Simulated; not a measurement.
**Nb2Ag: from a trial structure to a relaxed crystal**

These are results of an electronic-structure code, DFT PBE, scalar-relativistic, plane waves, PAW, not measurements. Cutoff 420 eV, Γ-centred k mesh, Gaussian smearing, no spin polarisation in the final step.

Nb2Ag was placed on the cubic Laves (C15) structure type (Fd-3m, No. 227), with Ag in place of Mg, Nb in place of Cu, at a guessed volume.

```
Nb Ag
1.0
     0.00000    3.72584    3.72584
     3.72584    0.00000    3.72584
     3.72584    3.72584    0.00000
Nb Ag
4 2
Cartesian
  4.6573 4.6573 4.6573
  4.6573 2.7944 2.7944
  2.7944 2.7944 4.6573
  2.7944 4.6573 2.7944
  0.0000 0.0000 0.0000
  1.8629 1.8629 1.8629
```

Cell and atoms relax at zero pressure; the relaxation can't lower the symmetry of the start. After a coarse first stage the cell is made exact in the group found at 0.06 Å.

Energies over the elements count from the elements' standard structures at the same level, with no empirical corrections.

Task: Which crystal results?

Result: It keeps Fd-3m (No. 227). The result has the cubic Laves (C15) structure. Conventional cell: a = 7.655 Å. Around Nb lie 6 Nb at 2.71 Å and 6 Ag at 3.17 Å; Ag has 12 Nb at 3.17 Å and 4 Ag at 3.31 Å.

```cif
data_structure
_symmetry_space_group_name_H-M 'Fd-3m:1'
_symmetry_Int_Tables_number 227
_cell_length_a 7.6553
_cell_length_b 7.6553
_cell_length_c 7.6553
_cell_angle_alpha 90.000
_cell_angle_beta 90.000
_cell_angle_gamma 90.000
_cell_volume 448.64
loop_
_atom_site_label
_atom_site_type_symbol
_atom_site_symmetry_multiplicity
_atom_site_Wyckoff_symbol
_atom_site_fract_x
_atom_site_fract_y
_atom_site_fract_z
_atom_site_occupancy
Nb1 Nb 16 c 0.12500 0.12500 0.12500 1
Ag1 Ag 8 b 0.00000 0.00000 0.50000 1
```

Task: What are its volume, energy, density and gap?

Result: The volume per atom is 18.69 Å³, the density is 8.70 g/cm³ and the energy over the elements is 0.42 eV/atom. The gap on the 8×8×8 mesh is 0 eV (a metal).

The final run used a 8×8×8 mesh on its 6-atom cell and 0.10 eV smearing. The k mesh leaves about 4 meV/atom of noise in metals. Symmetry constrained the relaxation, so the result can be a saddle point. The steps took about 60 core-seconds in all.

Cost: 5 runs of about 18 core-minutes in all, on Arm Neoverse V1 (shared hosts).